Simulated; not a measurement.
## Y, omega (AlB2-type): geometry optimisation

Theory: DFT, revPBE, plane waves (420 eV) with PAW, scalar-relativistic. The PAW files were generated under PBE, with cores re-solved for the functional.

k-point mesh 7×7×9, Fermi-Dirac smearing 0.1 eV, no spin polarisation. Cell and atoms relax.

Starting structure:

```
Y
1.0
     5.71390    0.00000    0.00000
    -2.85695    4.94838    0.00000
     0.00000    0.00000    3.50262
Y
3
Direct
  0.00000 0.00000 0.00000
  0.33333 0.66667 0.50000
  0.66667 0.33333 0.50000
```

The pressure at the start is 0.5 GPa. By how much does the volume change?

From 33.01 to 33.51 Å³ per atom, 1.5 %. The final cell has a = 5.707 Å, c = 3.564 Å (c/a = 0.625).

How much energy does the relaxation gain?

2.2 meV per atom.

Path of the relaxation (the plane waves are chosen anew near the end, which can shift the energy a little):

| step | E − E(final) (meV/atom) | V (Å³/atom) | P (GPa) | max force (eV/Å) |
| --- | --- | --- | --- | --- |
| 0 | 2.18 | 33.012 | 0.53 | 0.000 |
| 1 | 0.10 | 33.503 | 0.00 | 0.000 |
| 2 | 0.01 | 33.505 | 0.00 | 0.000 |
| 3 | 0.00 | 33.505 | 0.00 | 0.000 |

Timing: the revPBE relaxation behind this (3 atoms in its input) took 6.5 s on 2 threads of Arm Neoverse V2. Command: `dft run input.yaml --threads 2 --pin off --max-ram 5120MiB --backend cpu --events-out ev --progress --plain --runs-dir out`. The host was shared with other jobs. The program was a development build.
